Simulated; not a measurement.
# BP: strong compression, part 2 of 2

Aim: compress BP (zincblende type) step by step, far beyond the usual range, and follow pressure and electronic structure. Methods of the runs shown: LAPW and crystal datasets. Companion runs by PAW are cited. Its runs: the reference run (LAPW); volume scaled by 1 (crystal datasets); volume scaled by 0.94 (LAPW); volume scaled by 0.88 (LAPW); volume scaled by 0.8 (LAPW and crystal datasets); volume scaled by 0.72 (LAPW); volume scaled by 0.64 (LAPW); volume scaled by 0.55 (LAPW and crystal datasets).

DFT r²SCAN; a cell built from a prototype (zincblende type), not taken from measurement. «Crystal datasets» are all-electron PAW datasets made for this crystal. Earlier steps stand in the parts before.

## (8) Volume scaled by 0.72, LAPW

input.yaml

```yaml
crystal:
  lattice:
    - [0.0, 2.0329347817, 2.0329347817]
    - [2.0329347817, 0.0, 2.0329347817]
    - [2.0329347817, 2.0329347817, 0.0]
  atoms:
    - { symbol: B, position: [0.0, 0.0, 0.0] }
    - { symbol: P, position: [0.25, 0.25, 0.25] }
kpoints:
  mp_grid: { grid: [16, 16, 16] }
  band_path:
    path:
      - [0.0, 0.0, 0.0]
      - [-0.5, -0.5, 0.0]
      - [-0.375, -0.375, 0.25]
      - [-0.375, 0.0, 0.375]
      - [0.0, 0.0, 0.0]
      - [0.0, 0.0, 0.5]
      - [-0.5, -0.25, 0.25]
      - [-0.5, -0.5, 0.0]
    npoints: 8
scf:
  occupations: { method: fermi_dirac, width: 0.08 }
hamiltonian:
  xc: r2scan
  pseudopotentials: { kind: all_electron, lapw: { basis_error: 0.001 } }
output:
  forces: true
  stress: true
  eigenvalues: true
  populations: true
  dos: { projected: true, de: 0.2, e_range: [-14, 8] }
```

Started as:

```console
$ dft run input.yaml --threads 1 --pin off --max-ram 2048MiB --backend cpu --events-out ev --progress --plain --runs-dir out
```

Output, shortened:

```text
B: projections on atomic orbitals take those of the free atom 1s2 2s2 2p1, of charge +0.00 (hamiltonian.pseudopotentials.projection_atoms)
P: projections on atomic orbitals take those of the free atom 1s2 2s2 2p6 3s2 3p3, of charge +0.00 (hamiltonian.pseudopotentials.projection_atoms)
LAPW: plane waves up to 9.860 Å⁻¹, error target 1.0e-3 eV per atom; small_component_spin mean_spin; B in spheres of 0.798 Å, 5 of its electrons in bands, Dirac shells []; P in spheres of 0.963 Å, 13 of its electrons in bands, Dirac shells []
[...]
Pseudopotentials: kind: all_electron
Pseudopotential: B, LAPW, valence charge 5, Koelling and Harmon's equation, gaussian nucleus
Pseudopotential: P, LAPW, valence charge 13, Koelling and Harmon's equation, gaussian nucleus
Functional definition: r2SCAN
[...]
Crystal: 2 atoms, lattice volume = 16.804 Å³
[...]
NSCF: frozen V_eff on 57 k-points
SCF converged after 6 iterations
Free energy (F): -9988.864387 eV
[...]
E sigma→0 (E₀):  -9988.864369 eV
Entropy (-TS):   -0.000035 eV (-0.017 meV/atom)
Fermi energy:    15.972335 eV
[...]
--- Forces (eV/Å), atoms counted from 1 ---
  atom   1  B      0.00000000     0.00000000    -0.00000000
  atom   2  P     -0.00000000     0.00000000    -0.00000000
[...]
--- Stress (GPa, compression-positive) ---
      101.096873      -0.000000      -0.000000
       -0.000000     101.096873       0.000000
       -0.000000       0.000000     101.096873
  P = ⅓ Tr σ = 101.0969 GPa (1010.969 kbar)
--- Band table (eV; the first three rows and the last of 145) ---
  k-point 0: bands = ["-159.0450", "-157.0851", "-105.5544", "-105.5544", "-105.5544", "-4.0198", "15.5630", "15.5630", "15.5630", "20.0157", "20.0157", "20.0157", "29.0173"]
[...]
--- Löwdin populations: 2 sites ---
  site symbol       q [e]
     0      B      5.9127
     1      P     14.0094
  spilling = 0.003897 (of n_electrons = 20.000000)
```

It took 46 s on 1 thread of Intel Xeon at 2.50GHz (Skylake/Cascade Lake), shared host; peak memory 0.39 GiB.

Result: pressure 101.10 GPa; gap 0.79 eV, indirect from Γ to X.

## (9) Volume scaled by 0.64, LAPW

input.yaml

```yaml
crystal:
  lattice:
    - [0.0, 1.9546662103, 1.9546662103]
    - [1.9546662103, 0.0, 1.9546662103]
    - [1.9546662103, 1.9546662103, 0.0]
  atoms:
    - { symbol: B, position: [0.0, 0.0, 0.0] }
    - { symbol: P, position: [0.25, 0.25, 0.25] }
kpoints:
  mp_grid: { grid: [16, 16, 16] }
scf:
  occupations: { method: fermi_dirac, width: 0.08 }
hamiltonian:
  xc: r2scan
  pseudopotentials: { kind: all_electron, lapw: { basis_error: 0.001 } }
output:
  forces: true
  stress: true
  eigenvalues: true
  populations: true
```

Started as:

```console
$ dft run input.yaml --threads 1 --pin off --max-ram 2048MiB --backend cpu --events-out ev --progress --plain --runs-dir out
```

Output, shortened:

```text
B: projections on atomic orbitals take those of the free atom 1s2 2s2 2p1, of charge +0.00 (hamiltonian.pseudopotentials.projection_atoms)
P: projections on atomic orbitals take those of the free atom 1s2 2s2 2p6 3s2 3p3, of charge +0.00 (hamiltonian.pseudopotentials.projection_atoms)
LAPW: plane waves up to 10.364 Å⁻¹, error target 1.0e-3 eV per atom; small_component_spin mean_spin; B in spheres of 0.764 Å, 5 of its electrons in bands, Dirac shells []; P in spheres of 0.929 Å, 13 of its electrons in bands, Dirac shells []
[...]
[... 4 set-up lines as earlier in the session ...]
[...]
Crystal: 2 atoms, lattice volume = 14.936 Å³
[...]
SCF converged after 6 iterations
Free energy (F): -9987.319521 eV
[...]
E sigma→0 (E₀):  -9987.319462 eV
Entropy (-TS):   -0.000119 eV (-0.059 meV/atom)
Fermi energy:    18.077031 eV
[...]
--- Forces (eV/Å), atoms counted from 1 ---
  atom   1  B      0.00000000    -0.00000000     0.00000000
  atom   2  P     -0.00000000     0.00000000    -0.00000000
[...]
--- Stress (GPa, compression-positive) ---
      169.083052       0.000000      -0.000000
        0.000000     169.083052       0.000000
       -0.000000       0.000000     169.083052
  P = ⅓ Tr σ = 169.0831 GPa (1690.831 kbar)
--- Band table (eV; the first three rows and the last of 145) ---
  k-point 0: bands = ["-156.2911", "-154.8192", "-103.2812", "-103.2812", "-103.2812", "-3.0835", "17.7749", "17.7749", "17.7749", "22.7887", "22.7887", "22.7887", "31.9101"]
[...]
--- Löwdin populations: 2 sites ---
  site symbol       q [e]
     0      B      6.0225
     1      P     13.8928
  spilling = 0.004236 (of n_electrons = 20.000000)
```

Wall time 42 s (1 thread of Intel Xeon at 2.50GHz (Skylake/Cascade Lake), shared host); peak memory 0.39 GiB.

In short: pressure 169.08 GPa; gap on the k mesh 0.54 eV.

## (10) Volume scaled by 0.55, LAPW

input.yaml

```yaml
crystal:
  lattice:
    - [0.0, 1.8583756686, 1.8583756686]
    - [1.8583756686, 0.0, 1.8583756686]
    - [1.8583756686, 1.8583756686, 0.0]
  atoms:
    - { symbol: B, position: [0.0, 0.0, 0.0] }
    - { symbol: P, position: [0.25, 0.25, 0.25] }
kpoints:
  mp_grid: { grid: [16, 16, 16] }
  band_path:
    path:
      - [0.0, 0.0, 0.0]
      - [-0.5, -0.5, 0.0]
      - [-0.375, -0.375, 0.25]
      - [-0.375, 0.0, 0.375]
      - [0.0, 0.0, 0.0]
      - [0.0, 0.0, 0.5]
      - [-0.5, -0.25, 0.25]
      - [-0.5, -0.5, 0.0]
    npoints: 8
scf:
  occupations: { method: fermi_dirac, width: 0.08 }
hamiltonian:
  xc: r2scan
  pseudopotentials: { kind: all_electron, lapw: { basis_error: 0.001 } }
output:
  forces: true
  stress: true
  eigenvalues: true
  populations: true
  dos: { projected: true, de: 0.2, e_range: [-14, 8] }
```

Started as:

```console
$ dft run input.yaml --threads 1 --pin off --max-ram 2048MiB --backend cpu --events-out ev --progress --plain --runs-dir out
```

Output, shortened:

```text
B: projections on atomic orbitals take those of the free atom 1s2 2s2 2p1, of charge +0.00 (hamiltonian.pseudopotentials.projection_atoms)
P: projections on atomic orbitals take those of the free atom 1s2 2s2 2p6 3s2 3p3, of charge +0.00 (hamiltonian.pseudopotentials.projection_atoms)
LAPW: plane waves up to 11.044 Å⁻¹, error target 1.0e-3 eV per atom; small_component_spin mean_spin; B in spheres of 0.723 Å, 5 of its electrons in bands, Dirac shells []; P in spheres of 0.887 Å, 13 of its electrons in bands, Dirac shells []
[...]
[... 4 set-up lines as earlier in the session ...]
[...]
Crystal: 2 atoms, lattice volume = 12.836 Å³
[...]
NSCF: frozen V_eff on 57 k-points
SCF converged after 6 iterations
Free energy (F): -9984.353221 eV
[...]
E sigma→0 (E₀):  -9984.353002 eV
Entropy (-TS):   -0.000439 eV (-0.219 meV/atom)
Fermi energy:    21.046656 eV
[...]
--- Forces (eV/Å), atoms counted from 1 ---
  atom   1  B      0.00000000    -0.00000000     0.00000000
  atom   2  P     -0.00000000     0.00000000     0.00000000
[...]
--- Stress (GPa, compression-positive) ---
      294.910232       0.000000      -0.000000
        0.000000     294.910232       0.000000
       -0.000000       0.000000     294.910232
  P = ⅓ Tr σ = 294.9102 GPa (2949.102 kbar)
--- Band table (eV; the first three rows and the last of 145) ---
  k-point 0: bands = ["-152.5774", "-151.6390", "-100.0938", "-100.0938", "-100.0938", "-1.6938", "20.8549", "20.8549", "20.8549", "26.8600", "26.8600", "26.8600", "35.8090"]
[...]
--- Löwdin populations: 2 sites ---
  site symbol       q [e]
     0      B      6.1646
     1      P     13.7410
  spilling = 0.004719 (of n_electrons = 20.000000)
```

Run time: 48 s. Hardware: 1 thread of Intel Xeon at 2.50GHz (Skylake/Cascade Lake), shared host; peak memory 0.4 GiB.

Read from it: pressure 294.91 GPa; gap 0.26 eV, indirect from Γ to X.

Levels at the path's labelled points, in eV from the valence-band top:

| point | band 6 | band 7 | band 8 | band 9 | band 10 | band 11 | band 12 |
| --- | --- | --- | --- | --- | --- | --- | --- |
| Γ | -22.55 | 0.00 | 0.00 | 0.00 | 6.01 | 6.01 | 6.01 |
| X | -13.75 | -12.45 | -6.48 | -6.48 | 0.26 | 2.08 | 19.44 |
| U | -13.15 | -11.60 | -10.98 | -5.43 | 1.96 | 8.45 | 14.90 |
| K | -13.15 | -11.60 | -10.98 | -5.43 | 1.96 | 8.45 | 14.90 |
| Γ | -22.55 | 0.00 | 0.00 | 0.00 | 6.01 | 6.01 | 6.01 |
| L | -16.12 | -14.55 | -2.22 | -2.22 | 5.71 | 5.71 | 8.83 |
| W | -12.39 | -10.97 | -9.84 | -9.83 | 5.90 | 9.61 | 11.99 |
| X | -13.75 | -12.45 | -6.48 | -6.48 | 0.26 | 2.08 | 19.44 |

States per cell, counted by energy window (eV from the valence-band top, on a grid of 0.20 eV):

| from | to | total | B 2p | P 3p | B 2s |
| --- | --- | --- | --- | --- | --- |
| -10 | -9 | 0.45 | 0.16 | 0.20 | 0.05 |
| -9 | -8 | 0.48 | 0.18 | 0.21 | 0.05 |
| -8 | -7 | 0.54 | 0.23 | 0.24 | 0.04 |
| -7 | -6 | 0.67 | 0.31 | 0.30 | 0.04 |
| -6 | -5 | 0.64 | 0.31 | 0.27 | 0.03 |
| -5 | -4 | 0.59 | 0.31 | 0.24 | 0.02 |
| -4 | -3 | 0.54 | 0.30 | 0.20 | 0.01 |
| -3 | -2 | 0.45 | 0.27 | 0.15 | 0.01 |
| -2 | -1 | 0.26 | 0.17 | 0.07 | 0.01 |
| -1 | 0 | 0.13 | 0.10 | 0.03 | 0.00 |
| 0 | 1 | 0.04 | 0.00 | 0.01 | 0.02 |
| 1 | 2 | 0.15 | 0.02 | 0.03 | 0.05 |
| 2 | 3 | 0.28 | 0.06 | 0.07 | 0.06 |
| 3 | 4 | 0.44 | 0.11 | 0.11 | 0.05 |
| 4 | 5 | 0.74 | 0.21 | 0.21 | 0.04 |

## (11) Volume scaled by 0.55, crystal datasets

input.yaml

```yaml
crystal:
  lattice:
    - [0.0, 1.8583756686, 1.8583756686]
    - [1.8583756686, 0.0, 1.8583756686]
    - [1.8583756686, 1.8583756686, 0.0]
  atoms:
    - { symbol: B, position: [0.0, 0.0, 0.0] }
    - { symbol: P, position: [0.25, 0.25, 0.25] }
kpoints:
  mp_grid: { grid: [16, 16, 16] }
scf:
  occupations: { method: fermi_dirac, width: 0.08 }
hamiltonian:
  xc: r2scan
  pseudopotentials: { kind: all_electron, datasets: crystal }
output:
  forces: true
  stress: true
  eigenvalues: true
```

Started as:

```console
$ dft run input.yaml --threads 1 --pin off --max-ram 2048MiB --backend cpu --events-out ev --progress --plain --runs-dir out
```

Output, shortened:

```text
[...]
[... 1 set-up line as earlier in the session ...]
Pseudopotential: B, paw, valence charge 3, recommended cutoff 520 eV (normal), Koelling and Harmon's equation, gaussian nucleus
Pseudopotential: P, paw, valence charge 13, recommended cutoff 520 eV (normal), Koelling and Harmon's equation, gaussian nucleus
[... 1 set-up line as earlier in the session ...]
[...]
Crystal: 2 atoms, lattice volume = 12.836 Å³
Basis set: ecut = 520 eV, 331 PW (Γ), exchange–correlation on 81×81×81 points (27 copies of the dense FFT grid, shifted against one another)
Bands: 12, of which v1, the nominal top of the filled ones, is band 8 counted from 1 (7 counted from 0)
[... 1 set-up line as earlier in the session ...]
Space group: F-43m (ITA 216), of the structure as read, at distance tolerance 2.3e-5 Å
k-points: 145 of 4096 (time reversal used)
[...]
Past the cutoffs: a stress includes 0.0058 GPa for waves and charges beyond them, in addition to the slope of what the spheres take
In the spheres:  the bands' charges fall short by 4.3e-7 e at most (sound up to 1e-3)
Fermi energy:    21.046424 eV
[...]
  The terms above E_closure are by the made datasets' own strengths, without shells solved beside the bands.
--- Forces (eV/Å), atoms counted from 1 ---
  atom   1  B      0.00000000    -0.00000000     0.00000000
  atom   2  P     -0.00000000     0.00000000    -0.00000000
[...]
--- Stress (GPa, compression-positive) ---
      294.883725      -0.000000       0.000000
        0.000000     294.883725       0.000000
       -0.000000       0.000000     294.883725
  P = ⅓ Tr σ = 294.8837 GPa (2948.837 kbar)
--- Band table (eV; the first three rows and the last of 145) ---
  k-point 0: bands = ["-151.6457", "-100.0941", "-100.0941", "-100.0941", "-1.6936", "20.8546", "20.8546", "20.8546", "26.8602", "26.8602"]
[...]
```

Run time: 66 s. Hardware: 1 thread of Intel Xeon at 2.50GHz (Skylake/Cascade Lake), shared host; peak memory 0.62 GiB.

In short: pressure 294.88 GPa; gap on the k mesh 0.26 eV.

## (12) The series in one table

The PAW rows are taken from companion runs at the same settings.

| method | volume over the first | volume (Å³/atom) | pressure (GPa) | gap on the k mesh (eV) | SCF cycles, by the record's count |
| --- | --- | --- | --- | --- | --- |
| LAPW | 1 | 11.669 | -0.02 | 1.42 | 6 |
| LAPW | 0.94 | 10.969 | 11.72 | 1.32 | 6 |
| LAPW | 0.88 | 10.269 | 27.39 | 1.21 | 6 |
| LAPW | 0.8 | 9.335 | 56.87 | 1.02 | 6 |
| LAPW | 0.72 | 8.402 | 101.10 | 0.79 | 6 |
| LAPW | 0.64 | 7.468 | 169.08 | 0.54 | 6 |
| LAPW | 0.55 | 6.418 | 294.91 | 0.26 | 6 |
| PAW | 1 | 11.669 | 0.01 | 1.42 | 6 |
| PAW | 0.94 | 10.969 | 11.79 | 1.32 | 6 |
| PAW | 0.88 | 10.269 | 27.49 | 1.21 | 6 |
| PAW | 0.8 | 9.335 | 57.04 | 1.02 | 6 |
| PAW | 0.72 | 8.402 | 101.38 | 0.78 | 6 |
| PAW | 0.64 | 7.468 | 169.52 | 0.52 | 6 |
| PAW | 0.55 | 6.418 | 295.50 | 0.24 | 6 |
| PAW (core large) | 0.55 | 6.418 | 295.50 | – | 6 |
| crystal datasets | 1 | 11.669 | -0.03 | 1.42 | 7 |
| crystal datasets | 0.8 | 9.335 | 56.85 | 1.02 | 7 |
| crystal datasets | 0.55 | 6.418 | 294.88 | 0.26 | 8 |

## (13) Outcome

The summary covers parts 1 to 2.

| quantity | value |
| --- | --- |
| LAPW pressure at 0.55 of the volume | 294.9 GPa |
| PAW pressure at 0.55 of the volume | 295.5 GPa |
| PAW (core large) pressure at 0.55 of the volume | 295.5 GPa |
| crystal datasets pressure at 0.55 of the volume | 294.9 GPa |
| fitted bulk modulus at zero pressure (LAPW) | 170 GPa |
| its pressure derivative | 3.65 |

**Reading.** By LAPW the pressure climbs to 295 GPa at 0.55 of the first volume. One third-order Birch-Murnaghan curve follows these points (B₀ = 170 GPa, B′ = 3.65, misfit at most 0.04 GPa). A fit over so wide a range leans to the high pressures, so B₀ can be off by several per cent. Where LAPW's pressure is over 3 GPa, PAW's departs from it by at most 0.6 %, at 0.94 of the volume. The gap goes from 1.42 to 0.26 eV. The ions are at rest, and the electrons smeared by 0.08 eV.
